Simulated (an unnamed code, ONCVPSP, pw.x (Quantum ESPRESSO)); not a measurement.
**From atom to crystal: ONCV potential for boron**

```
Element                 : B (Z = 5)
Generator               : ONCVPSP 4.0.1.1 (patched build)
Type                    : optimised norm-conserving Vanderbilt (ONCV)
Functional              : PBE
Relativity              : scalar-relativistic
Frozen core             : [He]
Valence charge          : 3
Reference configuration : 2s1.75 2p1.25
Partial waves           : 2s: rc 1.50 bohr, ncon 4, nbas 7, qcut 5.6 1/bohr, 1 projector; 2p: rc 3.85 bohr, ncon 4, nbas 7, qcut 4 1/bohr, 1 projector; d scattering state at 0.24 Ha: rc 3.35 bohr, ncon 4, nbas 8, qcut 3.3 1/bohr, 1 projector
Local potential         : polynomial inside 1.15 bohr (lpopt 5, dvloc0 4 Ha)
Core correction         : Teter function, fcfact 5.25, rcfact 1.65
```

Crystal test: bcc B in pw.x 7.5, no spin, 18³ k-points, Fermi–Dirac smearing 0.01 Ry, cutoffs 50/200 Ry. The reference is all-electron LAPW (unnamed code) with the same functional, mesh and smearing; V0 and B0 come from Birch–Murnaghan fits to the pressures at five volumes. Errors are pseudo minus all-electron; Δ is the rms difference of the E(V) curves that follow from these fits, minima aligned, over ±6 % about the mean V0. Mesh and smearing are coarse, so the numbers serve the comparison and aren't converged zero-temperature values; the lattice is a test structure that the element need not adopt.

All-electron: a0 = 2.308 Å (V0 = 6.15 Å³/atom), B0 = 225.7 GPa.

How far does the potential miss the all-electron equation of state?

mean pressure error (GPa): -93.16. The pressure does not cross zero within the volumes sampled, so no fit is given. The largest radius (3.85 bohr) exceeds half the bond length (1.89 bohr), so the spheres overlap, which is one possible source of error among others. This is a poor potential for the solid. The pseudo pressure rises with volume over the whole range, a mechanical instability.

```csv
V (Å³/atom),P all-electron (GPa),P pseudo (GPa)
5.869,11.78,-100.93
6.024,4.93,-96.94
6.178,-1.02,-93.17
6.332,-6.17,-89.61
6.487,-10.61,-86.23
```

At the middle volume, how do free energy and pressure move when the wave cutoff is lowered (ecutrho kept at four times it)?

| cutoff (Ry) | shift of F (meV/atom) | shift of P (GPa) |
| --- | --- | --- |
| 22 | +37.5 | -4.28 |
| 30 | +2.5 | -0.37 |
| 40 | +0.6 | +0.05 |

Input at the middle volume:

```
&control
  calculation='scf', prefix='x', pseudo_dir='./', outdir='./tmp', tstress=.true., disk_io='none'
/
&system
  ibrav=0, nat=1, ntyp=1, ecutwfc=50, ecutrho=200, nbnd=8,
  occupations='smearing', smearing='fd', degauss=0.01
/
&electrons
  conv_thr=1e-09, mixing_beta=0.4, electron_maxstep=70
/
ATOMIC_SPECIES
B 1.0 B.UPF
CELL_PARAMETERS angstrom
  -1.15592406 1.15592406 1.15592406
  1.15592406 -1.15592406 1.15592406
  1.15592406 1.15592406 -1.15592406
ATOMIC_POSITIONS crystal
B 0.0000 0.0000 0.0000
K_POINTS automatic
18 18 18 0 0 0
```

```bash
pw.x < B.scf.in > B.scf.out
```

Lines of the output:

```
Message from routine setup:
     using ibrav=0 with symmetry is DISCOURAGED, use correct ibrav instead
     lattice parameter (alat)  =       3.7835  a.u.
     unit-cell volume          =      41.6912 (a.u.)^3
     number of electrons       =         3.00
     number of Kohn-Sham states=            8
     kinetic-energy cutoff     =      50.0000  Ry
     charge density cutoff     =     200.0000  Ry
     scf convergence threshold =      1.0E-09
     Exchange-correlation= PBE
     number of k points=   195  Fermi-Dirac smearing, width (Ry)=  0.0100
     iteration #  1     ecut=    50.00 Ry     beta= 0.40
     total energy              =      -6.02324018 Ry
     estimated scf accuracy    <       0.00506251 Ry
     iteration #  2     ecut=    50.00 Ry     beta= 0.40
     total energy              =      -6.02261354 Ry
     estimated scf accuracy    <       0.00168063 Ry
     iteration #  3     ecut=    50.00 Ry     beta= 0.40
     total energy              =      -6.02265998 Ry
     estimated scf accuracy    <       0.00000211 Ry
     iteration #  4     ecut=    50.00 Ry     beta= 0.40
     total energy              =      -6.02266025 Ry
     estimated scf accuracy    <          8.1E-09 Ry
     iteration #  5     ecut=    50.00 Ry     beta= 0.40
     total energy              =      -6.02266026 Ry
     estimated scf accuracy    <          2.0E-09 Ry
     iteration #  6     ecut=    50.00 Ry     beta= 0.40
     the Fermi energy is    13.3620 ev
!    total energy              =      -6.02266026 Ry
     estimated scf accuracy    <          1.9E-12 Ry
     smearing contrib. (-TS)   =      -0.00105660 Ry
     The total energy is F=E-TS. E is the sum of the following terms:
     one-electron contribution =       4.22443904 Ry
     hartree contribution      =       0.00554725 Ry
     xc contribution           =      -2.75447342 Ry
     ewald contribution        =      -7.49711653 Ry
     convergence has been achieved in   6 iterations
          total   stress  (Ry/bohr**3)                   (kbar)     P=     -931.72
     Message from routine punch:
     Nothing written, as per user request (disk_io='none')
```

The run at the middle volume (195 k-points, 6 iterations) took about 2.6 s on one core of a shared host (AMD EPYC 9R45 96-Core Processor, 96 threads, 376 GiB, load 28).
